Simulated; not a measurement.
# Settings compared: Sr2FeReO6

Input:

```yaml
crystal:
  lattice:
    - [0.0, 5.584888, 0.0]
    - [5.584888, 0.0, 0.0]
    - [2.792444, 2.792444, -3.971617]
  atoms:
    - { symbol: Re, position: [0.0, 0.0, 0.0] }
    - { symbol: O, position: [0.2466, 0.2466, 0.0] }
    - { symbol: O, position: [0.2466, 0.7534, 0.0] }
    - { symbol: O, position: [0.7534, 0.7534, 0.0] }
    - { symbol: O, position: [0.7534, 0.2466, 0.0] }
    - { symbol: Fe, position: [0.5, 0.5, 0.0] }
    - { symbol: O, position: [0.2471, 0.2471, 0.5058] }
    - { symbol: O, position: [0.7529, 0.7529, 0.4942] }
    - { symbol: Sr, position: [0.75, 0.25, 0.5] }
    - { symbol: Sr, position: [0.25, 0.75, 0.5] }
  symmetry: { tolerance: 0.0003 }
kpoints:
  mp_grid: { grid: [5, 5, 5], shift: [0, 0, 0] }
magnetization:
  spin_polarized: false
scf:
  occupations: { method: fermi_dirac }
hamiltonian:
  pseudopotentials: { kind: paw }
  xc: pbe
  hubbard:
    sites: [{ species: Fe, l: d, u_eff: 3.59 }]
    projectors: all-electron-ortho-atomic
basis:
  ecutwfc: 420
output:
  forces: true
  stress: true
  eigenvalues: true
  write_density: true
  write_potential: true
  elf: true
  volumetric_format: npy
```

Run with:

```bash
dft run input.yaml --threads 1 --pin off --max-ram 2560MiB --backend cpu --events-out ev --progress --plain --runs-dir out
```

Origin of the cell: a known structure type with other elements, at an estimated volume, so it need not be a known compound.

The smearing width isn't typed, so it takes its default of 0.1 eV.

Output of this run (shortened):

```
Re: projections on atomic orbitals take those of the free atom [Kr 4d10 4f14] 5s2 5p6 5d5 6s2, of charge +0.00 (hamiltonian.pseudopotentials.projection_atoms); the dataset's partial waves lea […]
O: projections on atomic orbitals take those of the free atom [He] 2s2 2p4, of charge +0.00 (hamiltonian.pseudopotentials.projection_atoms); the dataset's partial waves leave at most 1.9e-8 o […]
Fe: projections on atomic orbitals take those of the free atom [Ne] 3s2 3p6 3d6 4s2, of charge +0.00 (hamiltonian.pseudopotentials.projection_atoms); the dataset's partial waves leave at most […]
Sr: projections on atomic orbitals take those of the free atom [Ar 3d10] 4s2 4p6 5s2, of charge +0.00 (hamiltonian.pseudopotentials.projection_atoms); the dataset's partial waves leave at mos […]
Pseudopotentials: kind: paw
Pseudopotential: Re, paw, valence charge 15, recommended cutoff 420 eV (normal), Re.paw
Pseudopotential: O, paw, valence charge 6, recommended cutoff 420 eV (normal), O.paw
Pseudopotential: Fe, paw, valence charge 16, recommended cutoff 420 eV (normal), Fe.paw
Pseudopotential: Sr, paw, valence charge 10, recommended cutoff 420 eV (normal), Sr.paw
Functional definition: PBE
  exchange = pbe_x(kappa = kappa, mu = beta*pi^2/3)
  correlation = pbe_c(beta = beta)
[… 14 lines left out …]
Initial density: superposition of atomic densities (chi_scale 0.1, normalization cell, long waves of neutral atoms under a Hubbard term (reshape's long-wave potential 0.00 eV rms, cloud 2.61 Å wide))
Functional: x = pbe(κ = 0.804, μ = 0.219515), c = pbe(β = 0.066725)
SCF iter   1: F=—  HF=-25851.934924 eV  Δρ=2.28e-1  dr2=8.59e1  defer=19
SCF iter   2: F=—  HF=-25867.916070 eV  Δρ=4.71e-1  dr2=3.29e2  defer=49  recentre
SCF iter   3: F=—  HF=-25844.815198 eV  Δρ=8.92e-2  dr2=1.75e1
SCF iter   4: F=—  HF=-25844.539955 eV  Δρ=5.08e-2  dr2=1.51e0  defer=9
SCF iter   5: F=—  HF=-25845.097669 eV  Δρ=2.70e-2  dr2=6.53e-1  defer=23
[… 6 lines left out …]
SCF iter  12: F=—  HF=-25845.292648 eV  Δρ=1.14e-3  dr2=1.78e-3  defer=26
SCF iter  13: F=—  HF=-25845.292384 eV  Δρ=1.25e-4  dr2=3.06e-5  defer=26
SCF iter  14: F=—  HF=-25845.292392 eV  Δρ=8.82e-5  dr2=1.16e-5  defer=26
SCF iter  15: F=—  HF=-25845.292392 eV  Δρ=1.09e-5  dr2=1.70e-7  defer=26
SCF iter  16: F=-25845.292392 eV  HF=-25845.292392 eV  Δρ=4.46e-6  dr2=3.02e-8
SCF 1 converged in 16 iterations: F = -25845.292392 eV  dr2 = 3.02e-8
SCF converged after 16 iterations
Free energy (F): -25845.292392 eV
Harris-Foulkes:  -25845.292392 eV  (|F-HF|=8.48e-9)
Internal energy: -25845.078385 eV  (E = F + TS)
E sigma→0 (E₀):  -25845.185388 eV
Entropy (-TS):   -0.214006 eV (-21.401 meV/atom)
Fermi energy:    12.477223 eV
--- Per-component energies (eV) ---
  E_band       = -614.289597
  E_kinetic    = 2422.936988
  E_local      = -7304.437010  (includes V_loc(G=0)·N_el)
  E_nonlocal   = 960.772552
  E_hartree    = 2695.232379
  E_xc         = -1309.350573
  E_vxc        = -1342.353790  (∫ρ·V_xc dr)
  E_hubbard    = 1.477533  (on-site DFT+U / exact-exchange correction)
  E_vhub       = -8.708950  (the Hubbard potential's part of the band-sum identity)
  E_paw        = -16360.366038  (= ΣΔE_a)
  E_vpaw       = -732.976337  (= ΣTr[D̂ρ^β])
  E_aug_tail   = 0.015074  (compensation charges beyond the density's cutoff)
  E_ewald      = -6951.359291
  E_smearing   = -0.214006  (= −TS)
  Σ components = -25845.292392   (vs F -25845.292392, Δ=0.00e0)
--- Forces (eV/Å), atoms counted from 1 ---
  atom   1  Re    -0.000000    -0.000000     0.000000
[… 5 lines left out …]
  atom   7  O      0.000000     0.000000    -0.664722
  atom   8  O      0.000000     0.000000     0.664722
  atom   9  Sr     0.000000     0.000000     0.000000
  atom  10  Sr     0.000000     0.000000     0.000000
  max |Σ_I F_I| component: 1.13e-16 eV/Å
--- Stress (GPa, compression-positive) ---
       -4.757089       0.000000       0.000000
        0.000000      -4.757089       0.000000
        0.000000       0.000000      -5.458906
  P = ⅓ Tr σ = -4.9910 GPa (-49.910 kbar)
Occupation matrices written to <dir>
```

The same input was run again with these changes:

1. `scf.algorithm` default → density_mixing; `crystal.symmetry` { tolerance: 0.0003 } → { detect: false }
2. `kpoints.mp_grid.grid` [5, 5, 5] → [8, 8, 8]
3. `kpoints.mp_grid.grid` [5, 5, 5] → [8, 8, 8]; `scf.n_extra_bands` default → 4
4. `scf.mixing` default → { algorithm: anderson, beta: 0.005, ndim: 1 }; `scf.max_iter` default → 100

| run | end | SCF iterations | P (GPa) | max force component (eV/Å) | gap on mesh (eV) | moment (μB) | ΔE(σ→0) (meV/atom) |
| --- | --- | --- | --- | --- | --- | --- | --- |
| base | converged | 16 | -4.99 | 0.665 | – | – | 0 |
| 1 | converged | 17 | -4.99 | 0.665 | – | – | 0.00 |
| 2 | converged | 17 | -4.99 | 0.664 | – | – | 0.18 |
| 3 | converged | 17 | -4.99 | 0.664 | – | – | 0.18 |
| 4 | converged | 40 | -4.99 | 0.665 | – | – | 0.00 |

Energies are compared only where functional, datasets, charge and starting cell are the same.

Caveats of the base run: no spin polarisation, so a magnetic state may lie lower; no spin-orbit coupling, though heavy elements are present; the k mesh is coarse if the cell is a metal.

Time of the base run: 13 s of wall time on 1 CPU thread(s) of a shared host, from the program's own first density.
